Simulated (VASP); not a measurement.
# CoSi: Si into a neighbouring Si vacancy

How hard is this move in CoSi: Si into a neighbouring Si vacancy? Both ends are relaxed first, then a band of images between them. The start is a cell from a database of measured crystal structures.

Method: PBE, spin-polarised from a ferromagnetic start; plane waves and PAW (Co, Si), in VASP 6.6.1.

The database entry behind the starting cell differs from later determinations by our own check (0.1 to 0.3 % short, probably kX units), so it need not match the best structure at ambient conditions.

### 1. The host crystal

It takes space group P2_13 (No. 198, cubic). Conventional cell: a = 4.438 Å, b = 4.438 Å, c = 4.438 Å, α = 90.00°, β = 90.00°, γ = 90.00°. Nearest to Co lie 7 Si at 2.28 to 2.47 Å. Si has 7 Co at 2.28 to 2.47 Å nearest. Farther neighbours are not listed.

As a file:

```cif
data_structure
_symmetry_space_group_name_H-M 'P2_13'
_symmetry_Int_Tables_number 198
_cell_length_a 4.4380
_cell_length_b 4.4380
_cell_length_c 4.4380
_cell_angle_alpha 90.000
_cell_angle_beta 90.000
_cell_angle_gamma 90.000
_cell_volume 87.41
loop_
_atom_site_label
_atom_site_type_symbol
_atom_site_symmetry_multiplicity
_atom_site_Wyckoff_symbol
_atom_site_fract_x
_atom_site_fract_y
_atom_site_fract_z
_atom_site_occupancy
Co1 Co 4 a 0.86000 0.64000 0.36000 1
Si1 Si 4 a 0.15700 0.34300 0.65700 1
```

### 2. Relax the host

The later steps need the crystal at this functional's own lattice; a raised cutoff keeps the stress reliable while the cell changes.

The input, INCAR:

```
SYSTEM = CoSi
PREC = Accurate
ENCUT = 350
EDIFF = 1E-06
NELM = 120
ISMEAR = 0
SIGMA = 0.1
LREAL = .FALSE.
ALGO = Normal
GGA = PE
NBANDS = 43
ISPIN = 2
MAGMOM = 2 2 2 2 0 0 0 0
LASPH = .TRUE.
LMAXMIX = 4
LORBIT = 11
LWAVE = .FALSE.
LCHARG = .FALSE.
KPAR = 6
IBRION = 2
NSW = 40
ISIF = 3
EDIFFG = -0.02
POTIM = 0.4
```

The input, POSCAR:

```
CoSi
1.0
    4.4380000000      0.0000000000      0.0000000000
    0.0000000000      4.4380000000      0.0000000000
    0.0000000000      0.0000000000      4.4380000000
Co Si
4 4
Direct
    0.8600000000      0.6400000000      0.3600000000
    0.6400000000      0.3600000000      0.8600000000
    0.3600000000      0.8600000000      0.6400000000
    0.1400000000      0.1400000000      0.1400000000
    0.1570000000      0.3430000000      0.6570000000
    0.3430000000      0.6570000000      0.1570000000
    0.6570000000      0.1570000000      0.3430000000
    0.8430000000      0.8430000000      0.8430000000
```

The input, KPOINTS:

```
Automatic mesh
0
Gamma
4 4 4
0 0 0
```

Potentials, in the order of the species: Co and Si (PBE family, release 64).

On the command line:

```console
mpirun -np 6 vasp_std
```

The program printed:

```text
[banner, memory and clock lines left out]
running    6 mpi-ranks, on    1 nodes
 distrk:  each k-point on    1 cores,    6 groups
 distr:  one band on    1 cores,    1 groups

 POSCAR found type information on POSCAR CoSi
 POSCAR found :  2 types and       8 ions
|                                                                             |
|           W    W    AA    RRRRR   N    N  II  N    N   GGGG   !!!           |
|           W    W   A  A   R    R  NN   N  II  NN   N  G    G  !!!           |
|           W    W  A    A  R    R  N N  N  II  N N  N  G       !!!           |
|           W WW W  AAAAAA  RRRRR   N  N N  II  N  N N  G  GGG   !            |
|           WW  WW  A    A  R   R   N   NN  II  N   NN  G    G                |
|           W    W  A    A  R    R  N    N  II  N    N   GGGG   !!!           |
|                                                                             |
|     For optimal performance we recommend to set                             |
|       NCORE = 2 up to number-of-cores-per-socket                            |
|     NCORE specifies how many cores store one orbital (NPAR=cpu/NCORE).      |
|     This setting can greatly improve the performance of VASP for DFT.       |
|     The default, NCORE=1 might be grossly inefficient on modern             |
|     multi-core architectures or massively parallel machines. Do your        |
|     Unfortunately you need to use the default for GW and RPA                |
|     calculations (for HF NCORE is supported but not extensively tested      |
|     yet).                                                                   |
|                                                                             |

 LDA part: xc-table for (Slater+PW92), standard interpolation
 POSCAR, INCAR and KPOINTS ok, starting setup
 FFT: planning ... GRIDC
 FFT: planning ... GRID_SOFT
 FFT: planning ... GRID
 WAVECAR not read
 entering main loop
       N       E                     dE             d eps       ncg     rms          rms(c)
DAV:   1     0.286167172908E+03    0.28617E+03   -0.15986E+04  1892   0.101E+03
DAV:   2    -0.363475508350E+02   -0.32251E+03   -0.29798E+03  1898   0.266E+02
DAV:   3    -0.586083275809E+02   -0.22261E+02   -0.21016E+02  2222   0.831E+01
DAV:   4    -0.592440365834E+02   -0.63571E+00   -0.63221E+00  2242   0.136E+01
DAV:   5    -0.592658176745E+02   -0.21781E-01   -0.21775E-01  2362   0.233E+00    0.298E+01
DAV:   6    -0.672427422127E+02   -0.79769E+01   -0.64792E+01  2317   0.113E+02    0.298E+01
DAV:   7    -0.546106894855E+02    0.12632E+02   -0.34896E+01  2226   0.834E+01    0.728E+00
DAV:   8    -0.548110290277E+02   -0.20034E+00   -0.26115E+00  2231   0.778E+00    0.306E+00
DAV:   9    -0.547452035590E+02    0.65825E-01   -0.16718E-01  2415   0.454E+00    0.141E+00
DAV:  10    -0.547449464509E+02    0.25711E-03   -0.13855E-02  2559   0.835E-01    0.560E-01
DAV:  11    -0.547421752141E+02    0.27712E-02   -0.20065E-03  2561   0.377E-01    0.229E-01
DAV:  12    -0.547423310526E+02   -0.15584E-03   -0.56930E-04  2287   0.230E-01    0.119E-01
DAV:  13    -0.547423366717E+02   -0.56191E-05   -0.46292E-05  2905   0.576E-02    0.486E-02
DAV:  14    -0.547423380897E+02   -0.14180E-05   -0.14444E-05  2233   0.368E-02    0.171E-02
DAV:  15    -0.547423370186E+02    0.10711E-05   -0.81597E-07  1099   0.857E-03    0.720E-03
DAV:  16    -0.547423364076E+02    0.61103E-06   -0.44705E-07  1072   0.435E-03
   1 F= -.54742336E+02 E0= -.54738080E+02  d E =-.547423E+02  mag=    -0.0001
 curvature:   0.00 expect dE= 0.000E+00 dE for cont linesearch  0.000E+00
 trial: gam= 0.00000 g(F)=  0.115E-01 g(S)=  0.196E-02 ort = 0.000E+00 (trialstep = 0.100E+01)
 search vector abs. value=  0.135E-01
 bond charge predicted
       N       E                     dE             d eps       ncg     rms          rms(c)
DAV:   1    -0.547682755096E+02   -0.25938E-01   -0.17985E+00  2294   0.677E+00    0.122E+00
DAV:   2    -0.547880737065E+02   -0.19798E-01   -0.19671E-01  2286   0.595E+00    0.137E+00
DAV:   3    -0.547537831022E+02    0.34291E-01   -0.76327E-02  2196   0.406E+00    0.242E-01
DAV:   4    -0.547532445176E+02    0.53858E-03   -0.42664E-03  2182   0.386E-01    0.811E-02
DAV:   5    -0.547531824997E+02    0.62018E-04   -0.14576E-04  2914   0.106E-01    0.374E-02
DAV:   6    -0.547531692640E+02    0.13236E-04   -0.37404E-05  2016   0.363E-02    0.930E-03
DAV:   7    -0.547531680501E+02    0.12139E-05   -0.25566E-06  1896   0.138E-02    0.468E-03
DAV:   8    -0.547531678151E+02    0.23503E-06   -0.42606E-07  1090   0.438E-03
   2 F= -.54753168E+02 E0= -.54748973E+02  d E =-.108314E-01  mag=     0.0000
[...]
3 F= -.54758876E+02 E0= -.54754768E+02  d E =-.165397E-01  mag=    -0.0000
[...]
4 F= -.54764574E+02 E0= -.54760498E+02  d E =-.569762E-02  mag=    -0.0000
[...]
5 F= -.54765022E+02 E0= -.54760960E+02  d E =-.614585E-02  mag=    -0.0000
[...]
6 F= -.54765036E+02 E0= -.54760973E+02  d E =-.615985E-02  mag=     0.0000
[...]
7 F= -.54765033E+02 E0= -.54760968E+02  d E =-.615667E-02  mag=    -0.0000
[...]
8 F= -.54765358E+02 E0= -.54761303E+02  d E =-.324908E-03  mag=     0.0000
 trial-energy change:   -0.000325  1 .order   -0.000336   -0.000434   -0.000237
 step:   1.5690(harm=  1.5690)  dis= 0.00179  next Energy=   -54.765512 (dE=-0.479E-03)
 bond charge predicted
       N       E                     dE             d eps       ncg     rms          rms(c)
DAV:   1    -0.547658832017E+02   -0.52541E-03   -0.48114E-02  2272   0.112E+00    0.198E-01
DAV:   2    -0.547664478844E+02   -0.56468E-03   -0.54360E-03  2320   0.989E-01    0.229E-01
DAV:   3    -0.547655059683E+02    0.94192E-03   -0.20671E-03  2208   0.668E-01    0.388E-02
DAV:   4    -0.547654944084E+02    0.11560E-04   -0.11501E-04  2134   0.644E-02    0.130E-02
DAV:   5    -0.547654927504E+02    0.16581E-05   -0.39876E-06  2168   0.184E-02    0.534E-03
DAV:   6    -0.547654925163E+02    0.23410E-06   -0.13233E-06  1244   0.719E-03
   9 F= -.54765493E+02 E0= -.54761449E+02  d E =-.459707E-03  mag=    -0.0000
 curvature:  -1.11 expect dE=-0.693E-04 dE for cont linesearch -0.743E-07
 trial: gam= 0.13381 g(F)=  0.198E-04 g(S)=  0.428E-04 ort = 0.760E-05 (trialstep = 0.883E+00)
 search vector abs. value=  0.801E-04
 reached required accuracy - stopping structural energy minimisation
```

Wall time 75 s (6 MPI ranks of Intel Xeon Platinum 8259CL at 2.50GHz (Skylake/Cascade Lake), shared host); peak memory 1.1 GiB.

The logs omit lines about the potential files and the build; timing stands in the text.

Parts of OUTCAR (step 2):

```text
ion  position               nearest neighbor table
   1  0.860  0.640  0.360-   5 2.28   6 2.33   7 2.33   8 2.33   7 2.47   8 2.47   6 2.47   2 2.72
                             2 2.72   4 2.72   4 2.72   3 2.72   3 2.72
   2  0.640  0.360  0.860-   6 2.28   5 2.33   7 2.33   8 2.33   5 2.47   7 2.47   8 2.47   1 2.72
                             1 2.72   3 2.72   3 2.72   4 2.72   4 2.72
   3  0.360  0.860  0.640-   7 2.28   6 2.33   5 2.33   8 2.33   6 2.47   5 2.47   8 2.47   4 2.72
                             2 2.72   2 2.72   4 2.72   1 2.72   1 2.72
   4  0.140  0.140  0.140-   8 2.28   6 2.33   7 2.33   5 2.33   6 2.47   5 2.47   7 2.47   1 2.72
                             3 2.72   3 2.72   1 2.72   2 2.72   2 2.72
   5  0.157  0.343  0.657-   1 2.28   2 2.33   3 2.33   4 2.33   3 2.47   4 2.47   2 2.47   8 2.75
                             6 2.75   6 2.75   8 2.75   7 2.75   7 2.75
   6  0.343  0.657  0.157-   2 2.28   1 2.33   3 2.33   4 2.33   1 2.47   3 2.47   4 2.47   8 2.75
                             5 2.75   5 2.75   7 2.75   7 2.75   8 2.75
   7  0.657  0.157  0.343-   3 2.28   2 2.33   1 2.33   4 2.33   2 2.47   1 2.47   4 2.47   8 2.75
                             8 2.75   5 2.75   6 2.75   6 2.75   5 2.75
   8  0.843  0.843  0.843-   4 2.28   2 2.33   3 2.33   1 2.33   2 2.47   1 2.47   3 2.47   5 2.75
                             6 2.75   7 2.75   7 2.75   5 2.75   6 2.75

  LATTYP: Found a simple cubic cell.
 ALAT       =     4.4380000000

 Subroutine GETGRP returns: Found 12 space group operations
 (whereof  3 operations were pure point group operations)

The static configuration has the point symmetry C_3 .
 The point group associated with its full space group is T   .

 Found     11 irreducible k-points:

   k-points           NKPTS =     11   k-points in BZ     NKDIM =     11   number of bands    NBANDS=     43

   dimension x,y,z NGX =    28 NGY =   28 NGZ =   28
   dimension x,y,z NGXF=    56 NGYF=   56 NGZF=   56

   ENCUT  =  350.0 eV  25.72 Ry    5.07 a.u.   6.77  6.77  6.77*2*pi/ulx,y,z

   NELECT =      52.0000    total number of electrons

 k-points in reciprocal lattice and weights: Automatic mesh
   0.00000000  0.00000000  0.00000000       0.016
   0.25000000  0.00000000  0.00000000       0.094
   0.50000000  0.00000000  0.00000000       0.047
   0.25000000  0.25000000  0.00000000       0.188
   0.50000000  0.25000000  0.00000000       0.094
  -0.25000000  0.50000000  0.00000000       0.094
   0.50000000  0.50000000  0.00000000       0.047
   0.25000000  0.25000000  0.25000000       0.125
   0.50000000  0.25000000  0.25000000       0.188
   0.50000000  0.50000000  0.25000000       0.094
   0.50000000  0.50000000  0.50000000       0.016

 average (electrostatic) potential at core
       1 -76.2873       2 -76.2873       3 -76.2873       4 -76.2873       5 -77.6001
       6 -77.6001       7 -77.6001       8 -77.6001

 E-fermi :  12.1645

 spin component 1
 k-point     1 :       0.0000    0.0000    0.0000
  band No.  band energies     occupation
    ...
     23      11.3758      1.00000
     24      11.3758      1.00000
     25      12.1496      0.58352
     26      12.1496      0.58352
     27      12.1496      0.58352
     28      14.6579      0.00000
     29      14.6579      0.00000
     30      14.6579      0.00000
     31      15.0702      0.00000
     32      15.0702      0.00000
    ...

 k-point     2 :       0.2500    0.0000    0.0000
  band No.  band energies     occupation
    ...
     22      11.2722      1.00000
     23      11.3989      1.00000
     24      11.4981      1.00000
     25      11.8442      1.00000
     26      11.9725      0.99669
     27      12.8966      0.00000
     28      13.8275      0.00000
     29      13.8462      0.00000
     30      14.0728      0.00000
     31      14.5755      0.00000
    ...

 k-point     3 :       0.5000    0.0000    0.0000
  band No.  band energies     occupation
    ...
     22      11.1153      1.00000
     23      11.5069      1.00000
     24      11.5069      1.00000
     25      11.6732      1.00000
     26      11.6732      1.00000
     27      13.1622      0.00000
     28      13.1622      0.00000
     29      13.6505      0.00000
     30      13.6505      0.00000
     31      16.4360      0.00000
    ...

 k-point     4 :       0.2500    0.2500    0.0000
  band No.  band energies     occupation
    ...
     22      11.0367      1.00000
     23      11.3026      1.00000
     24      11.4887      1.00000
     25      11.6510      1.00000
     26      11.9950      0.99175
     27      12.9436      0.00000
     28      13.8083      0.00000
     29      14.1257      0.00000
     30      14.2392      0.00000
     31      14.6144      0.00000
    ...

 k-point     5 :       0.5000    0.2500    0.0000
  band No.  band energies     occupation
    ...
     22      10.9043      1.00000
     23      11.3010      1.00000
     24      11.3010      1.00000
     25      11.7577      1.00000
     26      11.7577      1.00000
     27      13.3425      0.00000
     28      13.3425      0.00000
     29      14.3541      0.00000
     30      14.3541      0.00000
     31      14.8552      0.00000
    ...

 k-point     6 :      -0.2500    0.5000    0.0000
  band No.  band energies     occupation
    ...
     22      10.9132      1.00000
     23      11.3425      1.00000
     24      11.3425      1.00000
     25      11.8371      1.00000
     26      11.8371      1.00000
     27      13.0398      0.00000
     28      13.0398      0.00000
     29      14.4650      0.00000
     30      14.4650      0.00000
     31      14.9578      0.00000
    ...

  Total        0.0544017      0.0544017      0.0544017     -0.0000000      0.0000000      0.0000000
  in kB        1.0045624      1.0045624      1.0045624     -0.0000000      0.0000000      0.0000000
  external PRESSURE =       1.0045624 kB  Pullay stress =       0.0000000 kB

  energy-cutoff  :      350.00
  volume of cell :       86.77
      direct lattice vectors                 reciprocal lattice vectors
     4.427059490 -0.000000000 -0.000000000     0.225883569  0.000000000  0.000000000
    -0.000000000  4.427059490  0.000000000     0.000000000  0.225883569  0.000000000
     0.000000000 -0.000000000  4.427059490     0.000000000  0.000000000  0.225883569

 POSITION                                       TOTAL-FORCE (eV/Angst)
 -----------------------------------------------------------------------------------
      3.78422      2.85637      1.57069         0.001829     -0.001829      0.001829
      2.85637      1.57069      3.78422        -0.001829      0.001829      0.001829
      1.57069      3.78422      2.85637         0.001829      0.001829     -0.001829
      0.64284      0.64284      0.64284        -0.001829     -0.001829     -0.001829
      0.69439      1.51914      2.90792        -0.006271      0.006271     -0.006271
      1.51914      2.90792      0.69439         0.006271     -0.006271     -0.006271
      2.90792      0.69439      1.51914        -0.006271     -0.006271      0.006271
      3.73267      3.73267      3.73267         0.006271      0.006271      0.006271
 -----------------------------------------------------------------------------------
    total drift:                                0.000001      0.000001      0.000000

  FREE ENERGIE OF THE ION-ELECTRON SYSTEM (eV)
  ---------------------------------------------------
  free  energy   TOTEN  =       -54.7654925163 eV

  energy  without entropy=      -54.7574054090  energy(sigma->0) =      -54.76144896

 reached required accuracy - stopping structural energy minimisation

 total charge
# of ion       s       p       d       tot
------------------------------------------
    1        0.438   0.619   7.557   8.615
    2        0.438   0.619   7.557   8.615
    3        0.438   0.619   7.557   8.615
    4        0.438   0.619   7.557   8.615
    5        0.725   0.886   0.000   1.611
    6        0.725   0.886   0.000   1.611
    7        0.725   0.886   0.000   1.611
    8        0.725   0.886   0.000   1.611
--------------------------------------------------
tot          4.653   6.019  30.230  40.903

 magnetization (x)
# of ion       s       p       d       tot
------------------------------------------
    1       -0.000  -0.000  -0.000  -0.000
    2       -0.000  -0.000  -0.000  -0.000
    3       -0.000  -0.000  -0.000  -0.000
    4       -0.000  -0.000  -0.000  -0.000
    5       -0.000  -0.000   0.000  -0.000
    6       -0.000  -0.000   0.000  -0.000
    7       -0.000  -0.000   0.000  -0.000
    8       -0.000  -0.000   0.000  -0.000
--------------------------------------------------
tot         -0.000  -0.000  -0.000  -0.000

[... 1 further part left out ...]
```

CONTCAR:

```
CoSi
   1.00000000000000
     4.4270594901782090   -0.0000000000000000   -0.0000000000000000
    -0.0000000000000000    4.4270594901782090    0.0000000000000000
     0.0000000000000000   -0.0000000000000000    4.4270594901782090
  Co              Si
     4     4
Direct
     0.8547926205698259    0.6452073794301741    0.3547926205698258
     0.6452073794301741    0.3547926205698258    0.8547926205698259
     0.3547926205698258    0.8547926205698259    0.6452073794301741
     0.1452073794301743    0.1452073794301743    0.1452073794301743
     0.1568520910135326    0.3431479089864674    0.6568520910135326
     0.3431479089864674    0.6568520910135326    0.1568520910135326
     0.6568520910135326    0.1568520910135326    0.3431479089864674
     0.8431479089864674    0.8431479089864674    0.8431479089864674
```

The moments of the start collapse, so the state is non-magnetic; other starts or orders were not tried. The k-mesh is coarse for a metal. The run keeps the 12 symmetry operations of its start, so it cannot find a distortion of lower symmetry.

Relaxation path:

```csv
step,energy less that of the first step (eV),largest force (eV/Å),pressure (GPa),volume (Å³)
1,0.0000,0.2711,-0.67,87.41
2,-0.0108,0.2114,0.26,86.95
3,-0.0165,0.1289,1.53,86.35
4,-0.0222,0.0516,0.27,86.76
5,-0.0227,0.0478,-0.28,86.94
6,-0.0227,0.0482,-0.28,86.92
7,-0.0227,0.0486,-0.21,86.90
8,-0.0230,0.0315,-0.08,86.84
9,-0.0232,0.0109,0.10,86.77
```

```csv
"conventional cell, symmetrised",before,after,change
a (Å),4.438,4.427,-0.2 %
b (Å),4.438,4.427,-0.2 %
c (Å),4.438,4.427,-0.2 %
volume (Å³/atom),10.93,10.85,-0.7 %
```

The atoms that moved most (Å, as changes of fractional coordinates times the final cell):

```csv
atom,dx,dy,dz,length
Co4,0.023,0.023,0.023,0.040
Co1,-0.023,0.023,-0.023,0.040
Co2,0.023,-0.023,-0.023,0.040
Co3,-0.023,-0.023,0.023,0.040
```

The relaxed structure:

```xyz
8
Lattice="4.4271 0.0000 0.0000 0.0000 4.4271 0.0000 0.0000 0.0000 4.4271" Properties=species:S:1:pos:R:3 pbc="T T T"
Co    3.7842    2.8564    1.5707
Co    2.8564    1.5707    3.7842
Co    1.5707    3.7842    2.8564
Co    0.6428    0.6428    0.6428
Si    0.6944    1.5191    2.9079
Si    1.5191    2.9079    0.6944
Si    2.9079    0.6944    1.5191
Si    3.7327    3.7327    3.7327
```

This step gave:

```yaml
electronic_cycles: 66
electrons: 52
free_energy_toten: -54.7655 eV
energy_at_zero_smearing: -54.7614 eV
fermi_energy: 12.16 eV
labelled_metallic_from_the_levels_on_this_mesh: yes
```

The spin moment in the PAW sphere vanishes on all atoms.

The run ended after 9 ionic steps, 0.023 eV below its first step, once forces and stress met EDIFFG = -0.02.

(Continued in part 2 of 4.)

[Lines on the potential files, build, host, timing and source positions are cut from VASP's logs without a mark.]

[Logs are printed without paths, hosts, clocks, repeated set-up lines and the standing remarks that a program may print on its own settings, such as how far it seeks lower states.]

[Hosts, paths, dates, database ids (printed as entryN), source tags and the programs' standing remarks are cut or masked in the printed files.]

[Runs that stopped without an error message from VASP are left out.]
